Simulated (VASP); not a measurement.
GeSe in VASP 6.6.1, single-point calculation

INCAR

```
ISIF = 2
EDIFF = 1E-7
PREC = Accurate
ENCUT = 520
LASPH = .TRUE.
NELM = 82
GGA = PE
SIGMA = 0.02
LWAVE = .FALSE.
NBANDS = 17
LCHARG = .FALSE.
IVDW = 12
ISMEAR = -1
LREAL = .FALSE.
IBRION = -1
NSW = 0
```

KPOINTS

```
KPOINTS created by Atomic Simulation Environment
0
Gamma
8 8 8
0 0 0
```

POSCAR

```
Ge Se
 1.0000000000000000
     0.0000000000000000    2.7827816597999999    2.7827816597999999
     2.7827816597999999    0.0000000000000000    2.7827816597999999
     2.7827816597999999    2.7827816597999999    0.0000000000000000
 Ge  Se
   1   1
Cartesian
  0.0000000000000000  0.0000000000000000  0.0000000000000000
  2.7827816597999999  2.7827816597999999  2.7827816597999999
```

The recommended PBE PAW datasets give the neutral cell 20 valence electrons.

Command

```
mpirun -np 1 vasp_std
```

OSZICAR

```
N       E                     dE             d eps       ncg     rms          rms(c)
DAV:   1     0.119407512953E+03    0.11941E+03   -0.10085E+04  1067   0.247E+03
DAV:   2     0.601702007340E+01   -0.11339E+03   -0.10907E+03  1114   0.463E+02
DAV:   3    -0.814731681221E+01   -0.14164E+02   -0.14076E+02  1142   0.101E+02
DAV:   4    -0.849734671181E+01   -0.35003E+00   -0.34978E+00  1197   0.160E+01
DAV:   5    -0.850170951601E+01   -0.43628E-02   -0.43625E-02  1215   0.212E+00    0.330E+00
DAV:   6    -0.842074373161E+01    0.80966E-01   -0.20263E-01  1428   0.296E+00    0.201E+00
DAV:   7    -0.842198654882E+01   -0.12428E-02   -0.41597E-02  1140   0.100E+00    0.890E-01
DAV:   8    -0.842368320229E+01   -0.16967E-02   -0.51796E-03  1295   0.831E-01    0.912E-02
DAV:   9    -0.842362640728E+01    0.56795E-04   -0.67966E-04  1393   0.351E-01    0.345E-02
DAV:  10    -0.842365174476E+01   -0.25337E-04   -0.83571E-05  1183   0.600E-02    0.108E-02
DAV:  11    -0.842365308307E+01   -0.13383E-05   -0.20856E-05  1423   0.630E-02    0.259E-03
DAV:  12    -0.842365306122E+01    0.21850E-07   -0.12659E-06  1264   0.102E-02    0.190E-03
DAV:  13    -0.842365282659E+01    0.23463E-06   -0.12606E-07   989   0.495E-03    0.616E-04
DAV:  14    -0.842365277560E+01    0.50992E-07   -0.31787E-08   623   0.996E-04
   1 F= -.91377771E+01 E0= -.91377708E+01  d E =-.126188E-04
```

From OUTCAR

```
k-points           NKPTS =     29   k-points in BZ     NKDIM =     29   number of bands    NBANDS=     17

   NELECT =      20.0000    total number of electrons

   dimension x,y,z NGX =    30 NGY =   30 NGZ =   30
   dimension x,y,z NGXF=    60 NGYF=   60 NGZF=   60

  energy-cutoff  :      520.00
  volume of cell :       43.10
      direct lattice vectors                 reciprocal lattice vectors
     0.000000000  2.782781660  2.782781660    -0.179676332  0.179676332  0.179676332
     2.782781660  0.000000000  2.782781660     0.179676332 -0.179676332  0.179676332
     2.782781660  2.782781660  0.000000000     0.179676332  0.179676332 -0.179676332

 k-points in reciprocal lattice and weights: KPOINTS created by Atomic Simulation Env
   0.00000000  0.00000000  0.00000000       0.002
   0.12500000  0.00000000  0.00000000       0.016
   0.25000000  0.00000000  0.00000000       0.016
   0.37500000  0.00000000  0.00000000       0.016
   0.50000000  0.00000000  0.00000000       0.008
   0.12500000  0.12500000  0.00000000       0.012
   0.25000000  0.12500000  0.00000000       0.047
   0.37500000  0.12500000  0.00000000       0.047
   ...

 E-fermi :   5.6954

 k-point     1 :       0.0000    0.0000    0.0000
  band No.  band energies     occupation
      1     -19.5976      2.00000
      2     -19.5976      2.00000
      3     -19.5940      2.00000
      4     -19.5940      2.00000
      5     -19.5940      2.00000
      6      -9.5899      2.00000
      7       0.1968      2.00000
      8       3.1575      2.00000
      9       3.1575      2.00000
     10       3.1575      2.00000
     11       9.7286      0.00000
     12       9.7286      0.00000
     13       9.7286      0.00000
     14      11.4918      0.00000
     15      11.4918      0.00000
     16      11.4918      0.00000
     17      13.9397      0.00000

 k-point     2 :       0.1250    0.0000    0.0000
  band No.  band energies     occupation
      1     -19.5980      2.00000
      2     -19.5980      2.00000
      3     -19.5938      2.00000
      4     -19.5933      2.00000
      5     -19.5933      2.00000
      6      -9.4292      2.00000
      7      -0.6289      2.00000
      8       3.1656      2.00000
      9       3.1656      2.00000
     10       3.7064      2.00000
     11       8.8833      0.00000
     12       8.8833      0.00000
     13       8.9488      0.00000
     14      11.5200      0.00000
     15      11.9202      0.00000
     16      11.9202      0.00000
     17      15.1706      0.00000

 k-point     3 :       0.2500    0.0000    0.0000
  band No.  band energies     occupation
      1     -19.5991      2.00000
      2     -19.5991      2.00000
      3     -19.5934      2.00000
      4     -19.5914      2.00000
      5     -19.5914      2.00000
      6      -8.9775      2.00000
      7      -2.1414      2.00000
      8       3.2161      2.00000
      9       3.2161      2.00000
     10       4.4777      2.00000
     11       7.5519      0.00000
     12       7.5519      0.00000
     13       7.6573      0.00000
     14      12.0793      0.00000
     15      13.1012      0.00000
     16      13.1012      0.00000
     17      17.7160      0.00000

 ...

  Total       0.18610     0.18610     0.18610    -0.00000     0.00000    -0.00000
  in kB       6.91801     6.91801     6.91801    -0.00000     0.00000    -0.00000
  external pressure =        6.92 kB  Pullay stress =        0.00 kB

 POSITION                                       TOTAL-FORCE (eV/Angst)
 -----------------------------------------------------------------------------------
      0.00000      0.00000      0.00000        -0.000000     -0.000000     -0.000000
      2.78278      2.78278      2.78278         0.000000      0.000000      0.000000
 -----------------------------------------------------------------------------------
    total drift:                               -0.000000      0.000000      0.000000

  FREE ENERGIE OF THE ION-ELECTRON SYSTEM (eV)
  ---------------------------------------------------
  free  energy   TOTEN  =        -9.1377771091 eV

  energy  without entropy=       -9.1377644903  energy(sigma->0) =       -9.13777080
```

It converged. Results: gap between bands v and c on the k mesh 0.23 eV; least direct gap on the k mesh 0.23 eV; pressure 0.7 GPa. Band v is the last that the valence electrons fill when counted band by band, and c is the next.

On sound settings PBE gives a gap of 0.23 eV on its mesh and a pressure of 3.4 GPa for the intended cell.

The run took about 19 s on one core of a shared host (Intel Xeon Platinum 8488C) and held 0.18 GiB at most.
